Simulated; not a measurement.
Level of theory: DFT PBE, scalar-relativistic, plane waves, PAW. Settings: cutoff 420 eV, Γ-centred meshes spaced at most about 0.3 Å⁻¹, and about 0.25 Å⁻¹ or finer for metals (2π included), Gaussian smearing. No spin polarisation.

These are static total energies at zero pressure.

Compare these two cells of SiSn₂, each relaxed at this level.

A.

```cif
data_structure
_symmetry_space_group_name_H-M 'Pm'
_symmetry_Int_Tables_number 6
_cell_length_a 4.2973
_cell_length_b 6.4855
_cell_length_c 5.8495
_cell_angle_alpha 90.000
_cell_angle_beta 108.952
_cell_angle_gamma 90.000
_cell_volume 154.19
loop_
_atom_site_label
_atom_site_type_symbol
_atom_site_symmetry_multiplicity
_atom_site_Wyckoff_symbol
_atom_site_fract_x
_atom_site_fract_y
_atom_site_fract_z
_atom_site_occupancy
Si1 Si 2 c 0.99377 0.81519 0.00370 1
Sn1 Sn 1 a 0.57913 0.00000 0.35474 1
Sn2 Sn 1 b 0.75337 0.50000 0.23364 1
Sn3 Sn 2 c 0.33938 0.27068 0.70266 1
```

B.

```cif
data_structure
_symmetry_space_group_name_H-M 'P-3m1'
_symmetry_Int_Tables_number 164
_cell_length_a 4.4234
_cell_length_b 4.4234
_cell_length_c 10.9019
_cell_angle_alpha 90.000
_cell_angle_beta 90.000
_cell_angle_gamma 120.000
_cell_volume 184.73
loop_
_atom_site_label
_atom_site_type_symbol
_atom_site_symmetry_multiplicity
_atom_site_Wyckoff_symbol
_atom_site_fract_x
_atom_site_fract_y
_atom_site_fract_z
_atom_site_occupancy
Si1 Si 2 d 0.66667 0.33333 0.20835 1
Sn1 Sn 2 d 0.33333 0.66667 0.55141 1
Sn2 Sn 2 c 0.00000 0.00000 0.86749 1
```

Task: Which is lower in energy, and by how much?

Result: B is lower, by 126 meV/atom. A has space group Pm (No. 6), 25.7 Å³/atom and no gap on its mesh; B has Si and Sn ordered on diamond sites, space group P-3m1 (No. 164), 30.8 Å³/atom and no gap. Counting Si atoms around Sn (those within 1.25 times the shortest such distance or 1.15 times the sum of covalent radii; a plus sign parts nearer from farther groups; a slash parts the counts of unlike sites), A has Sn 2/2+2 and B has Sn 1/3. The lower one is the more open, so pressure narrows the difference. Even the lower one lies +0.14 eV/atom against the reference forms of the elements (uncorrected), so neither is stable at this level. In A, Si has 1 Si at 2.40 Å, 4 Sn at 2.70–2.94 Å and 1 Sn at 3.35 Å; Sn on a site of symmetry m has 2 Si at 2.94 Å, 2 Sn at 3.11 Å and 2 Si at 3.35 Å; Sn on a second site of symmetry m has 2 Si at 2.82 Å; 1 more site not described. In B, Si is surrounded by 4 Sn at 2.62–2.68 Å; around Sn on its first site lie 1 Si at 2.62 Å and 3 Sn at 2.79 Å; Sn on its second site is surrounded by 3 Si at 2.68 Å and 1 Sn at 2.89 Å. Origin: A, invented, then shaken at random and relaxed again; B, invented. The lowest form computed isn't among them: it has Si and Sn ordered on diamond sites, space group P-3m1 (No. 164), 30.7 Å³/atom and lies 27 meV/atom below the best shown.

The zero gap of P-3m1 may come from the functional, which often closes small gaps. Cells relaxed within their symmetry can be saddle points. Some structure types and database cells were kept out of the candidates from the start, so a known form may be missing.

The preference for B reflects the group 14 electron count: four valence electrons per atom just fill the bonding states of a tetrahedral sp³ network. A gives up that network for closer packing, and its Si–Sn contacts, at 2.70–2.94 Å and beyond, are longer and probably weaker than the 2.62–2.68 Å bonds in B.

B still carries visible misfit strain. Its layers share one in-plane lattice constant, which stretches the lateral Si–Sn bonds (2.68 Å against 2.62 Å along the axis) and compresses the lateral Sn–Sn bonds (2.79 Å against 2.89 Å). With little electronegativity difference to provide ionic stabilisation, this size mismatch probably accounts for much of the positive energy relative to the elements, in keeping with the poor mutual solubility of Si and Sn. The lower form, also on diamond sites, suggests that rearranging the atoms within the network matters less than abandoning it for A. These ordered cells don't establish the energy of a random alloy.
